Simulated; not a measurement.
The calculation used DFT PBE, scalar-relativistic, plane waves, PAW. All cells share a 420 eV cutoff and Γ-centred k meshes spaced about 0.3 Å⁻¹ or finer (0.25 for metals, 2π included). No spin polarisation.

This relaxed MgZn2O3 cell comes from a structure search over trial cells.

```cif
data_structure
_symmetry_space_group_name_H-M 'Cmc2_1'
_symmetry_Int_Tables_number 36
_cell_length_a 9.8472
_cell_length_b 5.6854
_cell_length_c 5.2621
_cell_angle_alpha 90.000
_cell_angle_beta 90.000
_cell_angle_gamma 90.000
_cell_volume 294.60
loop_
_atom_site_label
_atom_site_type_symbol
_atom_site_symmetry_multiplicity
_atom_site_Wyckoff_symbol
_atom_site_fract_x
_atom_site_fract_y
_atom_site_fract_z
_atom_site_occupancy
Mg1 Mg 4 a 0.50000 0.16855 0.50112 1
Zn1 Zn 8 b 0.33335 0.33204 0.99847 1
O1 O 8 b 0.33430 0.33352 0.38096 1
O2 O 4 a 0.50000 0.16280 0.88003 1
```

Question: Is this structure dynamically stable?

Answer: As far as tested, yes. The phonons at Γ show no imaginary mode. After random moves of the atoms it relaxes back. Other q points weren't tested. The optical modes at Γ run from 105 to 517 cm⁻¹ without the long-range field that lifts LO modes in polar insulators. Mg has 4 O at 1.99 Å; Zn is surrounded by 4 O at 2.00–2.01 Å; O on a site of symmetry 1 is surrounded by 1 Mg at 1.99 Å and 3 Zn at 2.00–2.01 Å; around O on a site of symmetry m lie 2 Mg at 1.99 Å and 2 Zn at 2.00 Å.

Wall-clock times, where recorded: PBE cell relaxation (12 atoms), 4.8 min on one thread; PBE phonon run, 20 min on 3 threads. They ran on Intel Xeon Platinum 8259CL (Skylake/Cascade Lake). Launch command of the longer: `dft run input.yaml --threads 3 --pin off --max-ram 7680MiB --backend cpu --events-out ev --progress --plain --runs-dir out`. This isn't a like-for-like benchmark. The hosts were shared, and the program was a development build.
